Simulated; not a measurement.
How far is this Cs2Ba6Os from the hull?

Computed with DFT PBE, scalar-relativistic, plane waves, PAW. Settings: cutoff 420 eV, Γ-centred meshes spaced at most about 0.3 Å⁻¹, and about 0.25 Å⁻¹ or finer for metals (2π included), Gaussian smearing. No spin polarisation.

Energies over the elements count from the elements' standard structures at the same level, with no fitted energy shifts.

All energies are static (0 K, no zero-point motion). Spin–orbit coupling, which can matter for Os, is left out.

The competitors are the elements and 1 reference phase of this chemical system (from databases or known types: CsBa3), relaxed at the same level; other known phases may be missing.

The candidate was reached from: Tl2TeCl6 type (Fm-3m).

```
Cs Ba Os
1.0
     0.00000    6.63182    6.63182
     6.63182    0.00000    6.63182
     6.63182    6.63182    0.00000
Cs Ba Os
2 6 1
Direct
  0.25000 0.25000 0.25000
  0.75000 0.75000 0.75000
  0.77099 0.22901 0.22901
  0.22901 0.77099 0.22901
  0.22901 0.77099 0.77099
  0.77099 0.22901 0.77099
  0.22901 0.22901 0.77099
  0.77099 0.77099 0.22901
  0.00000 0.00000 0.00000
```

Problem. Is it stable, and against what?

Solution. Not stable. Its formation energy is 0.165 eV/atom. The lowest competing mixture at this composition is this:

```
phase  space group   source  share of atoms  ΔE_f (eV/atom)
   Cs            -  element          0.2222         -0.0025
   Ba            -  element          0.6667         -0.0014
   Os            -  element          0.1111           0.000
```

The lowest database cells of Cs (-0.0025) and Ba (-0.0014) lie slightly below the reference, hence the non-zero entries.

The mixture lies at -0.001 eV/atom, and the candidate lies 166 meV/atom above it (167 meV/atom from unrounded values). The candidate matches no cell in the subsets of the Crystallography Open Database and the Materials Project at hand. It is metastable at best. Whether it is a true minimum wasn't tested by phonons.
